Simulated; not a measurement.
All numbers below come from DFT PBE, scalar-relativistic, plane waves, PAW. All cells share a 420 eV cutoff and Γ-centred k meshes spaced at most about 0.3 Å⁻¹ (about 0.25 or finer for metals, 2π included). Collinear spin in cells that started with moments and kept them past the coarse steps, no spin elsewhere.

Temperature and zero-point effects are left out.

Two forms of TiW3C4 were relaxed alike.

1. (no spin)

```cif
data_structure
_symmetry_space_group_name_H-M 'I4/mmm'
_symmetry_Int_Tables_number 139
_cell_length_a 4.3603
_cell_length_b 4.3603
_cell_length_c 8.7128
_cell_angle_alpha 90.000
_cell_angle_beta 90.000
_cell_angle_gamma 90.000
_cell_volume 165.65
loop_
_atom_site_label
_atom_site_type_symbol
_atom_site_symmetry_multiplicity
_atom_site_Wyckoff_symbol
_atom_site_fract_x
_atom_site_fract_y
_atom_site_fract_z
_atom_site_occupancy
Ti1 Ti 2 a 0.00000 0.00000 0.00000 1
W1 W 4 d 0.50000 0.00000 0.25000 1
W2 W 2 b 0.50000 0.50000 0.00000 1
C1 C 4 c 0.50000 0.00000 0.00000 1
C2 C 4 e 0.50000 0.50000 0.25310 1
```

2. (site moments Ti 0.3 μB)

```cif
data_structure
_symmetry_space_group_name_H-M 'P-6m2'
_symmetry_Int_Tables_number 187
_cell_length_a 2.9395
_cell_length_b 2.9395
_cell_length_c 11.3035
_cell_angle_alpha 90.000
_cell_angle_beta 90.000
_cell_angle_gamma 120.000
_cell_volume 84.59
loop_
_atom_site_label
_atom_site_type_symbol
_atom_site_symmetry_multiplicity
_atom_site_Wyckoff_symbol
_atom_site_fract_x
_atom_site_fract_y
_atom_site_fract_z
_atom_site_occupancy
Ti1 Ti 1 b 0.00000 0.00000 0.50000 1
W1 W 2 g 0.00000 0.00000 0.74760 1
W2 W 1 a 0.00000 0.00000 0.00000 1
C1 C 2 i 0.66667 0.33333 0.87550 1
C2 C 2 i 0.66667 0.33333 0.37122 1
```

Question: Which would you expect to be lower, and how large is the difference?

Answer: Cell 2 is lower, by 60 meV/atom. Cell 1 has Ti and W ordered on rock salt sites, space group I4/mmm (No. 139), 10.4 Å³/atom and no gap on its mesh; cell 2 has Ti and W ordered on tungsten carbide sites, space group P-6m2 (No. 187), 10.6 Å³/atom and no gap. Counting C atoms around Ti and W (those within 1.25 times the shortest such distance or 1.15 times the sum of covalent radii), cell 1 and cell 2 both have Ti 6, W 6. Their magnetic states differ too, which can make part of the margin. Both come from invented guesses.

Spin–orbit coupling, which can matter for W, is left out. The magnetic state reached may not be the lowest. Cells relaxed within their symmetry can be saddle points. Some candidate types were left out of the draw beforehand, so a known form may be missing.

Cost: of two of the runs behind this (PBE cell relaxation; inputs of 8 atoms), the shorter took 2.7 min of wall time and the longer 6 min, on one thread of Arm Neoverse V2. Launch command: `dft run input.yaml --threads 1 --pin off --max-ram 2560MiB --backend cpu --events-out ev --progress --plain --runs-dir out`. The hosts were shared, and the program was a development build.
